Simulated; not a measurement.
Equation of state of magnesium, omega (AlB2-type)

These are results of DFT, BLYP, plane waves (420 eV) with PAW, scalar-relativistic, not measurements. The PAW files were generated under PBE, with cores re-solved for the functional.

The cell is scaled uniformly from the relaxed one, with fractional coordinates and shape fixed. Energies are extrapolated to zero smearing, pressures are those at the given smearing. Magnetic state: spin not included.

```tsv
V (Å³/atom)	E − E₀ (meV/atom)	P (GPa)
21.073	37.2	4.79
22.031	14.9	2.82
22.989	3.2	1.24
23.947	0.0	-0.03
24.905	3.6	-1.05
25.863	12.6	-1.86
26.820	25.9	-2.49
```

**Question.** Fit a third-order Birch-Murnaghan equation.

**Answer.** V₀ = 23.89 Å³/atom, B₀ = 29 GPa, B₀′ = 4.5.

Cost: 7 timed runs behind this (BLYP equation of state) needed 1.3 to 4.1 s of wall time each (median 2.3 s), on 2 threads of Intel Xeon Platinum 8488C (Sapphire Rapids). Shared hosts; development build.
